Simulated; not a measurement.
# K2PtCl6, settings compared

Run with:

```bash
dft run input.yaml --threads 1 --pin off --max-ram 2560MiB --backend cpu --events-out ev --progress --plain --runs-dir out
```

The input file (plane waves):

```yaml
crystal:
  lattice:
    - [0.0, 4.911344, 4.911344]
    - [4.911344, 0.0, 4.911344]
    - [4.911344, 4.911344, 0.0]
  atoms:
    - { symbol: Pt, position: [0.0, 0.0, 0.0] }
    - { symbol: K, position: [0.25, 0.25, 0.25] }
    - { symbol: K, position: [0.75, 0.75, 0.75] }
    - { symbol: Cl, position: [0.76, 0.24, 0.24] }
    - { symbol: Cl, position: [0.24, 0.76, 0.24] }
    - { symbol: Cl, position: [0.24, 0.76, 0.76] }
    - { symbol: Cl, position: [0.76, 0.24, 0.76] }
    - { symbol: Cl, position: [0.24, 0.24, 0.76] }
    - { symbol: Cl, position: [0.76, 0.76, 0.24] }
  symmetry: { tolerance: 0.0003 }
kpoints:
  mp_grid: { grid: [3, 3, 3], shift: [0, 0, 0] }
magnetization:
  spin_polarized: false
scf:
  occupations: { method: fermi_dirac }
hamiltonian:
  pseudopotentials: { kind: paw }
  xc: pbe
total_charge: 1
basis:
  ecutwfc: 420
output:
  forces: true
  stress: true
  eigenvalues: true
```

Origin of the cell: a known structure type with other elements, at an estimated volume, so it need not be a known compound.

The smearing width isn't typed, so it takes its default of 0.1 eV.

Output of this run (shortened):

```
Pseudopotentials: kind: paw
Pseudopotential: Pt, paw, valence charge 18, recommended cutoff 420 eV (normal), Pt.paw
Pseudopotential: K, paw, valence charge 9, recommended cutoff 420 eV (normal), K.paw
Pseudopotential: Cl, paw, valence charge 7, recommended cutoff 420 eV (normal), Cl.paw
Functional definition: PBE
  exchange = pbe_x(kappa = kappa, mu = beta*pi^2/3)
  correlation = pbe_c(beta = beta)
Crystal: 9 atoms, lattice volume = 236.936 Å³
Basis set: ecut = 420 eV, 4645 PW (Γ), exchange–correlation on 96×96×96 points (8 copies of the dense FFT grid, shifted against one another)
Bands: 48, of which v1, the nominal top of the filled ones, is band 39 counted from 1 (38 counted from 0)
Symmetry: 48 space group operations
Space group: Fm-3m (ITA 225), of the structure as read, at distance tolerance 1.9e-3 Å
[… 7 lines left out …]
Initial density: superposition of atomic densities (neutral atoms scaled as one to the charged cell's electrons: chi_scale 0, normalization atom), corrected by the library's trained network
Functional: x = pbe(κ = 0.804, μ = 0.219515), c = pbe(β = 0.066725)
SCF iter   1: F=—  HF=-22090.527086 eV  Δρ=3.52e-2  dr2=6.45e0  defer=3
SCF iter   2: F=—  HF=-22092.047554 eV  Δρ=5.92e-2  dr2=1.74e1  defer=8  recentre
SCF iter   3: F=—  HF=-22089.417756 eV  Δρ=3.75e-3  dr2=1.06e-1  defer=8
SCF iter   4: F=—  HF=-22089.401395 eV  Δρ=5.81e-4  dr2=8.67e-4  defer=4
SCF iter   5: F=—  HF=-22089.401609 eV  Δρ=2.87e-4  dr2=2.78e-4  defer=1
SCF iter   6: F=—  HF=-22089.401632 eV  Δρ=1.02e-4  dr2=3.95e-5  defer=1
SCF iter   7: F=—  HF=-22089.401428 eV  Δρ=3.62e-5  dr2=7.90e-6  defer=1
SCF iter   8: F=—  HF=-22089.401428 eV  Δρ=8.83e-6  dr2=3.62e-7  defer=1
SCF iter   9: F=-22089.401428 eV  HF=-22089.401428 eV  Δρ=3.69e-6  dr2=6.88e-8
SCF 1 converged in 9 iterations: F = -22089.401428 eV  dr2 = 6.88e-8
SCF converged after 9 iterations
Free energy (F): -22089.401428 eV
Harris-Foulkes:  -22089.401428 eV  (|F-HF|=6.18e-8)
Internal energy: -22089.141286 eV  (E = F + TS)
E sigma→0 (E₀):  -22089.271357 eV
Entropy (-TS):   -0.260141 eV (-28.905 meV/atom)
Fermi energy:    2.605098 eV
--- Per-component energies (eV) ---
  E_band       = -796.897923
  E_kinetic    = 2090.896620
  E_local      = -6336.515758  (includes V_loc(G=0)·N_el)
  E_nonlocal   = 392.620265
  E_hartree    = 2363.731378
  E_xc         = -1162.582155
  E_vxc        = -1348.496888  (∫ρ·V_xc dr)
  E_paw        = -14969.845718  (= ΣΔE_a)
  E_vpaw       = -322.881766  (= ΣTr[D̂ρ^β])
  E_aug_tail   = 0.000714  (compensation charges beyond the density's cutoff)
  E_ewald      = -4467.446633
  E_smearing   = -0.260141  (= −TS)
  E_deformation_potential = 10.776255  (in the stress; not in F)
  Σ components = -22089.401428   (vs F -22089.401428, Δ=0.00e0)
--- Forces (eV/Å), atoms counted from 1 ---
  atom   1  Pt     0.000000    -0.000000     0.000000
  atom   2  K     -0.000000    -0.000000    -0.000000
[… 2 lines left out …]
  atom   5  Cl     0.000000    -0.334866    -0.000000
  atom   6  Cl     0.334866     0.000000     0.000000
  atom   7  Cl    -0.000000     0.334866    -0.000000
  atom   8  Cl     0.000000    -0.000000    -0.334866
  atom   9  Cl     0.000000    -0.000000     0.334866
  max |Σ_I F_I| component: 1.67e-16 eV/Å
--- Stress (GPa, compression-positive) ---
        0.501394       0.000000       0.000000
       -0.000000       0.501394       0.000000
       -0.000000       0.000000       0.501394
  P = ⅓ Tr σ = 0.5014 GPa (5.014 kbar)
```

The same input was run again with these changes:

1. `scf.convergence.dr2_threshold` default → 1.0e-08; `scf.algorithm` default → density_mixing
2. `scf.n_extra_bands` default → 4; `kpoints.mp_grid.grid` [3, 3, 3] → [2, 2, 2]
3. `kpoints.mp_grid.shift` [0, 0, 0] → [0.5, 0.5, 0.5]; `basis.ecutwfc` 420 → "58.8 Ry"

```tsv
run	end	SCF iterations	P (GPa)	max force component (eV/Å)	moment (μB)	ΔE(σ→0) (meV/atom)
base	converged	9	–	0.335	–	0
1	converged	10	–	0.335	–	0.00
2	converged	8	–	0.356	–	-2.30
3	converged	9	–	0.336	–	0.27
```

Energies are compared only where functional, datasets, charge and starting cell are the same.

Caveats of the base run: charged cell with a uniform background, whose pressure depends on convention; no moments, though an odd count or open d shells may carry them; no spin-orbit coupling, though heavy elements are present; the k mesh is coarse if the cell is a metal.

Run 3: the k mesh keeps only part of the crystal's symmetry.

The base run ran for 3.7 s on 1 thread of Arm Neoverse V1 (shared host), peak memory 0.45 GiB, from the program's own first density.
